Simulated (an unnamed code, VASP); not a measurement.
**Cross-check of Al2SiCN2 (twisted h-AlN/h-SiC alternating trilayer, 46.83 deg) between VASP and the unnamed code**

Aim: how closely do two programs agree when they are given the same cell, functional and k mesh? The cell is taken from a series of runs on this material, whose earlier steps may have relaxed, scaled, displaced or heated it; both programs get it as it stands.

Calculated with the unnamed code; plane waves, with VASP 6.6.1 beside it; PBE with D3(BJ).

### Step 1. The starting structure

The cell holds 114 atoms: 38 Al, 38 N, 19 Si and 19 C. Its edges and angles: a = 13.578 Å, b = 13.578 Å, c = 20.350 Å, α = 90.0°, β = 90.0°, γ = 120.0°. As first built, before any earlier steps moved the atoms or strained the cell (in the runner's words): h-AlN (a = 3.13 A) under h-SiC (a = 3.1 A), alternating trilayer, commensurate cell of 19 unit cells a layer, twist 46.83 deg, both strained to the mean lattice constant; facing atoms 3.16, 3.19 A apart;; flat layers, displaced by a Gaussian of 0.01 A. Vacuum lies along c.

### Step 2. VASP: single point, PBE with D3(BJ), pair 1

With cell and atoms fixed, the geometry can't cause a difference; cores, projectors, grids and the points listed under the comparison can.

Lines of VASP's logs that name or quote its potential files are left out.

File INCAR:

```
SYSTEM = Al2SiCN2
PREC = Accurate
ENCUT = 520
EDIFF = 1E-06
NELM = 120
ISMEAR = 0
SIGMA = 0.01
LREAL = Auto
ALGO = Normal
GGA = PE
IVDW = 12
NBANDS = 320
LORBIT = 11
LWAVE = .FALSE.
LCHARG = .FALSE.
ISIF = 2
LASPH = .TRUE.
GGA_COMPAT = .FALSE.
EFERMI = MIDGAP
NCORE = 4
```

File POSCAR:

```
Al2SiCN2
1.0
   13.5780000000      0.0000000000      0.0000000000
   -6.7890000000     11.7588900000      0.0000000000
    0.0000000000      0.0000000000     20.3500000000
Al N Si C
38 38 19 19
Direct
    0.1752600000      0.7731100000      0.3437200000
    0.2803600000      0.0347100000      0.3439700000
    0.1221700000      0.1387400000      0.3431600000
    0.2291000000      0.4045100000      0.3441000000
    0.3331000000      0.6655500000      0.3438700000
    0.4369100000      0.9292500000      0.3446200000
    0.3861000000      0.2989300000      0.3454800000
    0.4925100000      0.5615800000      0.3437100000
    0.5969800000      0.8237600000      0.3440600000
    0.7017200000      0.0869200000      0.3441800000
    0.5434200000      0.1927100000      0.3443900000
    0.6491600000      0.4556900000      0.3434000000
    0.7521800000      0.7179900000      0.3436800000
    0.8588700000      0.9818000000      0.3436800000
    0.8076900000      0.3520500000      0.3438200000
    0.9123800000      0.6125900000      0.3446100000
    0.0167000000      0.8763200000      0.3440500000
    0.9660500000      0.2448700000      0.3435500000
    0.0699300000      0.5081100000      0.3436700000
    0.1757300000      0.7723400000      0.6558600000
    0.2796600000      0.0352600000      0.6561800000
    0.1227800000      0.1401200000      0.6557400000
    0.2276800000      0.4030900000      0.6552400000
    0.3339500000      0.6671900000      0.6555300000
    0.4401500000      0.9312100000      0.6562500000
    0.3869300000      0.2994700000      0.6572300000
    0.4909500000      0.5605900000      0.6569700000
    0.5969700000      0.8232100000      0.6560300000
    0.7009900000      0.0864600000      0.6557900000
    0.5441300000      0.1925300000      0.6560400000
[... 78 atom lines left out ...]
    0.0359400000      0.2813700000      0.4993100000
    0.8766200000      0.0172200000      0.4998600000
    0.2457800000      0.9640900000      0.4994700000
    0.0881900000      0.7022000000      0.4987900000
    0.9297400000      0.4381600000      0.4984400000
    0.9822600000      0.8594200000      0.4992600000
```

File KPOINTS:

```
Automatic mesh
0
Gamma
1 1 1
0 0 0
```

PAW data sets: Al, N, Si and C (PBE family, release 64).

The run is started by

```console
$ mpirun -np 16 vasp_gam
```

Numbers of over 12 decimals in the logs are rounded to 6 here.

Output:

```text
[banner, memory and clock lines left out]
running   16 mpi-ranks, on    1 nodes
[...]
LDA part: xc-table for (Slater+PW92), standard interpolation
 POSCAR, INCAR and KPOINTS ok, starting setup
[...]
entering main loop
       N       E                     dE             d eps       ncg     rms          rms(c)
DAV:   1     0.412453586734E+04    0.41245E+04   -0.19887E+05   656   0.121E+03
DAV:   2    -0.169745220137E+03   -0.42943E+04   -0.40747E+04   936   0.270E+02
DAV:   3    -0.939045445093E+03   -0.76930E+03   -0.76075E+03   824   0.117E+02
DAV:   4    -0.975014153262E+03   -0.35969E+02   -0.35805E+02   808   0.302E+01
[...]
DAV:  25    -0.791494094008E+03   -0.44076E-05   -0.17355E-07   536   0.475E-04    0.417E-04
DAV:  26    -0.791494096208E+03   -0.22002E-05   -0.69151E-08   536   0.308E-04    0.285E-04
DAV:  27    -0.791494096905E+03   -0.69745E-06   -0.37003E-08   568   0.212E-04
   1 F= -.81212279E+03 E0= -.81212279E+03  d E =0.000000E+00
```

Parts of OUTCAR (step 2):

```text
  FREE ENERGIE OF THE ION-ELECTRON SYSTEM (eV)
  ---------------------------------------------------
  free  energy   TOTEN  =      -812.1227881856 eV

  energy  without entropy=     -812.1227881856  energy(sigma->0) =     -812.12278819
```

### Step 3. The unnamed code: single point, PBE with D3(BJ), pair 1

The unnamed code runs on its default PAW (the set named soft_2) files.

The same cell, functional and mesh now go to the unnamed code, which takes its cutoff from its data sets.

File input.yaml:

```yaml
crystal:
  lattice:
    - [13.578, 0.0, 0.0]
    - [-6.789, 11.75889, 0.0]
    - [0.0, 0.0, 20.35]
  atoms:
    - { symbol: Al, position: [0.17526, 0.77311, 0.34372] }
    - { symbol: "N", position: [0.19408, 0.65144, 0.34386] }
    - { symbol: Al, position: [0.28036, 0.03471, 0.34397] }
    - { symbol: "N", position: [0.29824, 0.91356, 0.3434] }
    - { symbol: Al, position: [0.12217, 0.13874, 0.34316] }
    - { symbol: "N", position: [0.14173, 0.01754, 0.34347] }
    - { symbol: Al, position: [0.2291, 0.40451, 0.3441] }
    - { symbol: "N", position: [0.24615, 0.28161, 0.34398] }
    - { symbol: Al, position: [0.3331, 0.66555, 0.34387] }
    - { symbol: "N", position: [0.35049, 0.54282, 0.3434] }
    - { symbol: Al, position: [0.43691, 0.92925, 0.34462] }
    - { symbol: "N", position: [0.45583, 0.80749, 0.3438] }
    - { symbol: Al, position: [0.3861, 0.29893, 0.34548] }
    - { symbol: "N", position: [0.40352, 0.17436, 0.3446] }
    - { symbol: Al, position: [0.49251, 0.56158, 0.34371] }
    - { symbol: "N", position: [0.50968, 0.43962, 0.34386] }
    - { symbol: Al, position: [0.59698, 0.82376, 0.34406] }
    - { symbol: "N", position: [0.61332, 0.70302, 0.34368] }
    - { symbol: Al, position: [0.70172, 0.08692, 0.34418] }
    - { symbol: "N", position: [0.72038, 0.96662, 0.34408] }
    - { symbol: Al, position: [0.54342, 0.19271, 0.34439] }
    - { symbol: "N", position: [0.56287, 0.07047, 0.34413] }
    - { symbol: Al, position: [0.64916, 0.45569, 0.3434] }
    - { symbol: "N", position: [0.6674, 0.33358, 0.34447] }
    - { symbol: Al, position: [0.75218, 0.71799, 0.34368] }
    - { symbol: "N", position: [0.77052, 0.59607, 0.34355] }
    - { symbol: Al, position: [0.85887, 0.9818, 0.34368] }
    - { symbol: "N", position: [0.87542, 0.85913, 0.34432] }
    - { symbol: Al, position: [0.80769, 0.35205, 0.34382] }
    - { symbol: "N", position: [0.82405, 0.22596, 0.34403] }
    - { symbol: Al, position: [0.91238, 0.61259, 0.34461] }
    - { symbol: "N", position: [0.92821, 0.49043, 0.34374] }
    - { symbol: Al, position: [0.0167, 0.87632, 0.34405] }
    - { symbol: "N", position: [0.03498, 0.75449, 0.34434] }
    - { symbol: Al, position: [0.96605, 0.24487, 0.34355] }
    - { symbol: "N", position: [0.98114, 0.12213, 0.34321] }
    - { symbol: Al, position: [0.06993, 0.50811, 0.34367] }
    - { symbol: "N", position: [0.08746, 0.38618, 0.34359] }
    - { symbol: Si, position: [0.75373, 0.0343, 0.49961] }
    - { symbol: C, position: [0.77281, 0.17496, 0.49939] }
    - { symbol: Si, position: [0.80613, 0.45446, 0.49981] }
    - { symbol: C, position: [0.82545, 0.59699, 0.49838] }
    - { symbol: Si, position: [0.649, 0.19327, 0.49918] }
    - { symbol: C, position: [0.66589, 0.33386, 0.49946] }
    - { symbol: Si, position: [0.48947, 0.92861, 0.49936] }
    - { symbol: C, position: [0.50899, 0.07042, 0.49903] }
    - { symbol: Si, position: [0.70264, 0.61477, 0.4987] }
    - { symbol: C, position: [0.7181, 0.75302, 0.49956] }
    - { symbol: Si, position: [0.54346, 0.35022, 0.49995] }
    - { symbol: C, position: [0.55986, 0.49194, 0.4997] }
    - { symbol: Si, position: [0.38547, 0.08664, 0.49965] }
    - { symbol: C, position: [0.40413, 0.22843, 0.49886] }
    - { symbol: Si, position: [0.59706, 0.77218, 0.49889] }
    - { symbol: C, position: [0.61411, 0.91265, 0.49903] }
    - { symbol: Si, position: [0.43889, 0.50997, 0.5006] }
    - { symbol: C, position: [0.45543, 0.6484, 0.49938] }
    - { symbol: Si, position: [0.28039, 0.24401, 0.49866] }
    - { symbol: C, position: [0.29835, 0.38636, 0.49891] }
    - { symbol: Si, position: [0.12232, 0.98315, 0.50072] }
    - { symbol: C, position: [0.14032, 0.12225, 0.49992] }
    - { symbol: Si, position: [0.33394, 0.66721, 0.49934] }
    - { symbol: C, position: [0.35099, 0.80649, 0.49935] }
    - { symbol: Si, position: [0.17533, 0.40301, 0.49912] }
    - { symbol: C, position: [0.19335, 0.54435, 0.49905] }
    - { symbol: Si, position: [0.01787, 0.14157, 0.49831] }
    - { symbol: C, position: [0.03594, 0.28137, 0.49931] }
    - { symbol: Si, position: [0.85993, 0.87675, 0.49929] }
    - { symbol: C, position: [0.87662, 0.01722, 0.49986] }
    - { symbol: Si, position: [0.22905, 0.82385, 0.49874] }
    - { symbol: C, position: [0.24578, 0.96409, 0.49947] }
    - { symbol: Si, position: [0.06988, 0.56132, 0.49897] }
    - { symbol: C, position: [0.08819, 0.7022, 0.49879] }
    - { symbol: Si, position: [0.91236, 0.29831, 0.49904] }
    - { symbol: C, position: [0.92974, 0.43816, 0.49844] }
    - { symbol: Si, position: [0.9666, 0.7201, 0.4983] }
    - { symbol: C, position: [0.98226, 0.85942, 0.49926] }
    - { symbol: Al, position: [0.17573, 0.77234, 0.65586] }
    - { symbol: "N", position: [0.19363, 0.64883, 0.65537] }
    - { symbol: Al, position: [0.27966, 0.03526, 0.65618] }
    - { symbol: "N", position: [0.2991, 0.91152, 0.65581] }
    - { symbol: Al, position: [0.12278, 0.14012, 0.65574] }
    - { symbol: "N", position: [0.14008, 0.01759, 0.65498] }
    - { symbol: Al, position: [0.22768, 0.40309, 0.65524] }
    - { symbol: "N", position: [0.24498, 0.28006, 0.65699] }
    - { symbol: Al, position: [0.33395, 0.66719, 0.65553] }
    - { symbol: "N", position: [0.35088, 0.54292, 0.65603] }
    - { symbol: Al, position: [0.44015, 0.93121, 0.65625] }
    - { symbol: "N", position: [0.45625, 0.80774, 0.65613] }
    - { symbol: Al, position: [0.38693, 0.29947, 0.65723] }
    - { symbol: "N", position: [0.40374, 0.17645, 0.65574] }
    - { symbol: Al, position: [0.49095, 0.56059, 0.65697] }
    - { symbol: "N", position: [0.5083, 0.43806, 0.65551] }
    - { symbol: Al, position: [0.59697, 0.82321, 0.65603] }
    - { symbol: "N", position: [0.61545, 0.7027, 0.65598] }
    - { symbol: Al, position: [0.70099, 0.08646, 0.65579] }
    - { symbol: "N", position: [0.71975, 0.96613, 0.6562] }
    - { symbol: Al, position: [0.54413, 0.19253, 0.65604] }
    - { symbol: "N", position: [0.5612, 0.07038, 0.65663] }
    - { symbol: Al, position: [0.64906, 0.45714, 0.6563] }
    - { symbol: "N", position: [0.66727, 0.33381, 0.65601] }
    - { symbol: Al, position: [0.75414, 0.71953, 0.65632] }
    - { symbol: "N", position: [0.77197, 0.59607, 0.65608] }
    - { symbol: Al, position: [0.85874, 0.98158, 0.65604] }
    - { symbol: "N", position: [0.87646, 0.8589, 0.65657] }
    - { symbol: Al, position: [0.808, 0.35043, 0.65625] }
    - { symbol: "N", position: [0.82509, 0.22792, 0.65534] }
    - { symbol: Al, position: [0.91152, 0.61379, 0.65658] }
    - { symbol: "N", position: [0.93155, 0.49208, 0.65594] }
    - { symbol: Al, position: [0.01726, 0.87737, 0.65577] }
    - { symbol: "N", position: [0.0355, 0.75468, 0.65616] }
    - { symbol: Al, position: [0.9655, 0.24643, 0.65664] }
    - { symbol: "N", position: [0.98211, 0.12297, 0.65641] }
    - { symbol: Al, position: [0.0693, 0.50862, 0.65596] }
    - { symbol: "N", position: [0.08802, 0.38612, 0.65585] }
kpoints:
  mp_grid: { grid: [1, 1, 1] }
hamiltonian:
  xc: pbe
  dispersion: d3bj
scf:
  occupations: { method: fixed }
output:
  forces: true
  populations: true
  dos:
    method: { smearing: { sigma: 0.15 } }
    de: 0.1
    projected:
      site_lists:
        Al: [Al]
        C: [C]
        "N": ["N"]
        Si: [Si]
        layer_1: [0, 1, 2, 3, 4, 5, 6, 7, 8, 9, 10, 11, 12, 13, 14, 15, 16, 17, 18, 19, 20, 21, 22, 23, 24, 25, 26, 27, 28, 29, 30, 31, 32, 33, 34, 35, 36, 37]
        layer_2: [38, 39, 40, 41, 42, 43, 44, 45, 46, 47, 48, 49, 50, 51, 52, 53, 54, 55, 56, 57, 58, 59, 60, 61, 62, 63, 64, 65, 66, 67, 68, 69, 70, 71, 72, 73, 74, 75]
        layer_3: [76, 77, 78, 79, 80, 81, 82, 83, 84, 85, 86, 87, 88, 89, 90, 91, 92, 93, 94, 95, 96, 97, 98, 99, 100, 101, 102, 103, 104, 105, 106, 107, 108, 109, 110, 111, 112, 113]
  eigenvalues: true
```

The run is started by

```console
$ dft run input.yaml --threads 4 --pin off --max-ram 8192MiB --backend cpu --events-out ev --progress --plain --runs-dir out
```

Output:

```text
Engine: dft, aarch64-unknown-linux-gnu
Pseudopotentials: kind: paw
Pseudopotential: Al, paw, valence charge 3, recommended cutoff 420 eV (normal), Al.paw
Pseudopotential: N, paw, valence charge 5, recommended cutoff 420 eV (normal), N.paw
Pseudopotential: Si, paw, valence charge 4, recommended cutoff 420 eV (normal), Si.paw
Pseudopotential: C, paw, valence charge 4, recommended cutoff 420 eV (normal), C.paw
Functional definition: PBE
  parameter kappa = 0.804
  parameter beta = 0.066725
  exchange = pbe_x(kappa = kappa, mu = beta*pi^2/3)
  correlation = pbe_c(beta = beta)
Crystal: 114 atoms, lattice volume = 3249.126 Å³
Basis set: ecut = 420 eV, 63501 PW (Γ), exchange–correlation on 192×192×288 points (8 copies of the dense FFT grid, shifted against one another)
Bands: 342, of which v1, the nominal top of the filled ones, is band 228 counted from 1 (227 counted from 0)
Symmetry: 1 space group operations
Space group: P1 (ITA 1), of the structure as read, at distance tolerance 1.5e-4 Å
k-points: 1
Non-local potential: Al, projectors of the file, l = 0: 2, l = 1: 2, l = 2: 1
Non-local potential: N, projectors of the file, l = 0: 2, l = 1: 2, l = 2: 1
Non-local potential: Si, projectors of the file, l = 0: 2, l = 1: 2, l = 2: 2
Non-local potential: C, projectors of the file, l = 0: 2, l = 1: 2, l = 2: 1
PAW form: soft (Blöchl's): semilocal exchange-correlation on the pseudo side does not see the compensation charge
PAW one-centre angular grid: Al, 110 points (default); XC on 64 Gauss nodes
PAW one-centre angular grid: N, 110 points (default); XC on 64 Gauss nodes
PAW one-centre angular grid: Si, 110 points (default); XC on 64 Gauss nodes
PAW one-centre angular grid: C, 110 points (default); XC on 64 Gauss nodes
Initial density: superposition of atomic densities (neutral atoms: chi_scale 0, normalization atom), corrected by the library's trained network
Initial wavefunctions: pseudopotential atomic-orbital guess
Functional: x = pbe(κ = 0.804, μ = 0.219515), c = pbe(β = 0.066725)
SCF iter   1: F=—  HF=-51937.929590 eV  |F-HF|=—  |Δ(HF+E_count)|=         —  Δρ=2.39e-3  dr2=5.76e-1  ethr=1.77e-3  ⟨swp⟩=6.0  Hψ=1481  notcnv=0  defer=111
preconditioner: auto → Resta (q_TF=auto, 1.967 Å⁻¹)  ε∞=2.7  [insulator: Δε(μ)=2.137 eV  Ē_g=10.738 eV  n_scr=438 (ndim 8)  ℏωp=13.9 eV  f_vac=0.486  ε∞_Penn≈2.7  vacuum switching on, ρ_ref=8.4e-3 e/Å³]
SCF iter   2: F=—  HF=-51937.846369 eV  |F-HF|=—  |Δ(HF+E_count)|=   8.32e-2  Δρ=1.28e-3  dr2=6.24e-2  ethr=1.26e-4  ⟨swp⟩=2.0  Hψ=422  notcnv=0  defer=112
SCF iter   3: F=—  HF=-51937.855711 eV  |F-HF|=—  |Δ(HF+E_count)|=   9.34e-3  Δρ=5.87e-4  dr2=1.34e-2  ethr=1.37e-5  ⟨swp⟩=3.0  Hψ=421  notcnv=0  defer=112
SCF iter   4: F=—  HF=-51937.858642 eV  |F-HF|=—  |Δ(HF+E_count)|=   2.93e-3  Δρ=2.06e-4  dr2=1.76e-3  ethr=2.94e-6  ⟨swp⟩=3.0  Hψ=377  notcnv=0  defer=112
SCF iter   5: F=—  HF=-51937.858947 eV  |F-HF|=—  |Δ(HF+E_count)|=   3.06e-4  Δρ=6.98e-5  dr2=1.70e-4  ethr=3.87e-7  ⟨swp⟩=2.0  Hψ=465  notcnv=0  defer=112
SCF iter   6: F=—  HF=-51937.858971 eV  |F-HF|=—  |Δ(HF+E_count)|=   2.33e-5  Δρ=3.12e-5  dr2=3.07e-5  ethr=3.72e-8  ⟨swp⟩=2.0  Hψ=453  notcnv=0  defer=108
SCF iter   7: F=—  HF=-51937.859722 eV  |F-HF|=—  |Δ(HF+E_count)|=   7.51e-4  Δρ=1.05e-5  dr2=4.43e-6  ethr=6.74e-9  ⟨swp⟩=2.0  Hψ=501  notcnv=0  defer=107
SCF iter   8: F=—  HF=-51937.859723 eV  |F-HF|=—  |Δ(HF+E_count)|=   1.57e-6  Δρ=3.28e-6  dr2=5.12e-7  ethr=9.72e-10  ⟨swp⟩=2.0  Hψ=463  notcnv=0  defer=107
SCF iter   9: F=-51937.859723 eV  HF=-51937.859723 eV  |F-HF|=1.79e-8  |Δ(HF+E_count)|=   1.54e-7  Δρ=1.26e-6  dr2=6.27e-8  ethr=2.19e-11  ⟨swp⟩=27.0  Hψ=3234  notcnv=0
SCF 1 converged in 9 iterations: F = -51937.859723 eV  dr2 = 6.27e-8
  greatest PAW one-centre occupation: 0.794 electrons in one spin orbital (limit 2), on the N atom at site 17 (counted from 0), in its partial waves of l = 0
SCF converged after 9 iterations
Free energy (F): -51937.859723 eV
Harris-Foulkes:  -51937.859723 eV  (|F-HF|=1.79e-8)
Internal energy: -51937.859723 eV  (E = F + TS)
E sigma→0 (E₀):  -51937.859723 eV
Fermi energy:    -0.020753 eV
--- Per-component energies (eV) ---
  E_band       = -2521.538139
  E_kinetic    = 8448.073379
  E_local      = -135346.158870  (includes V_loc(G=0)·N_el)
  E_nonlocal   = 3130.127551
  E_hartree    = 64179.694728
  E_xc         = -5783.465204
  E_vxc        = -6053.301992  (∫ρ·V_xc dr)
  E_paw        = -34247.414382  (= ΣΔE_a)
  E_vpaw       = -1059.690151  (= ΣTr[D̂ρ^β])
  E_aug_tail   = 0.003872  (compensation charges beyond the density's cutoff)
  E_ewald      = 47701.910374
  E_disp       = -20.631171  (pairwise vdW)
  E_smearing   = -0.000000  (= −TS)
  E_closure    = -0.000000  (closes the sum)
  Σ components = -51937.859723   (vs F -51937.859723, Δ=0.00e0)
--- Forces (eV/Å), atoms counted from 1 ---
[...]
atom  63  Si    -0.06033456     0.52242426     0.01208836
  atom  64  C     -0.00532143    -0.25632420     0.00547466
  atom  65  Si     0.00314929    -0.49649307     0.13907797
  atom  66  C     -0.54530942    -0.38166648    -0.06154812
  atom  67  Si    -0.39476539    -0.02256099    -0.03891249
  atom  68  C      0.22231665    -0.19868576    -0.03517276
  atom  69  Si    -0.24639513     0.22105076     0.08720764
  atom  70  C     -0.50057345     0.35454989     0.02826602
  atom  71  Si     0.19339278     0.30656505     0.02457197
  atom  72  C      0.57125681    -0.21526591     0.01018847
  atom  73  Si     0.30573978     0.01129609    -0.01107872
  atom  74  C      0.05032006    -0.37721082     0.08125212
  atom  75  Si    -0.35573395    -0.03044211     0.05629209
  atom  76  C      0.45039696     0.19935741     0.03059363
  atom  77  Al     0.20579574    -0.38876763    -0.08239118
  atom  78  N     -0.32618147     0.10755568     0.21833202
  atom  79  Al     0.68294570    -0.18644227    -0.23396047
  atom  80  N     -0.33936473     0.45605246     0.21758757
  atom  81  Al    -0.25272689     0.10386496    -0.28702093
  atom  82  N     -0.07875529    -0.25834995     0.09998900
  atom  83  Al     0.17677998     0.02887572    -0.00894303
  atom  84  N      0.33381897     0.02093319     0.14282312
  atom  85  Al     0.08918595    -0.20801739     0.06190753
  atom  86  N     -0.09819408     0.24634119     0.21345066
[...]
atom 107  Al     0.40715315     0.09205978    -0.12932120
  atom 108  N     -0.86088418    -0.10520623     0.30271348
  atom 109  Al     0.02716665    -0.21624809    -0.30919974
  atom 110  N     -0.37354953    -0.07333960     0.17201831
  atom 111  Al     0.12137957    -0.19416179    -0.21403915
  atom 112  N      0.20316147    -0.12634724     0.10709410
  atom 113  Al     0.81488286     0.16637264    -0.01198625
  atom 114  N     -0.09725158     0.21646652     0.18342655
  max |Σ_I F_I| component: 6.08e-6 eV/Å
--- Band table (eV) ---
  k-point 0: bands = [... 224 lower, -0.2086, -0.1901, -0.1563, -0.0208, 1.9517, 2.1593, 2.1742, 2.1910, ... 110 higher]
--- Löwdin populations: 114 sites ---
  site symbol       q [e]
     0     Al      1.8574
     1      N      6.0720
     2     Al      1.8440
     3      N      6.0900
     4     Al      1.8534
     5      N      6.0905
     6     Al      1.8577
     7      N      6.0787
     8     Al      1.8717
     9      N      6.0830
    10     Al      1.8647
    11      N      6.0718
    12     Al      1.8625
    13      N      6.0820
    14     Al      1.8511
    15      N      6.0857
    16     Al      1.8574
    17      N      6.0939
    18     Al      1.8527
    19      N      6.0891
    20     Al      1.8634
    21      N      6.0781
    22     Al      1.8598
    23      N      6.0846
[...]
106     Al      1.8529
   107      N      6.0859
   108     Al      1.8468
   109      N      6.0824
   110     Al      1.8517
   111      N      6.0835
   112     Al      1.8596
   113      N      6.0844
  spilling = 0.010254 (of n_electrons = 456.000000)
```

Wall time 55 s (4 threads of Arm Neoverse V1, shared host); peak memory 3.5 GiB.

The column dr2 measures how far the density is from self-consistency, as an energy; F and HF (Harris–Foulkes) agree once it is small.

(Continued in part 2 of 2.)

[Lines on the potential files, build, host, timing and source positions are cut from VASP's logs without a mark.]

[Logs are printed without paths, hosts, clocks, repeated set-up lines and the standing remarks that a program may print on its own settings, such as how far it seeks lower states.]

[Hosts, paths, dates, database ids (printed as entryN), source tags and the programs' standing remarks are cut or masked in the printed files.]

[VASP runs that did not converge can be left out without a line of their own.]
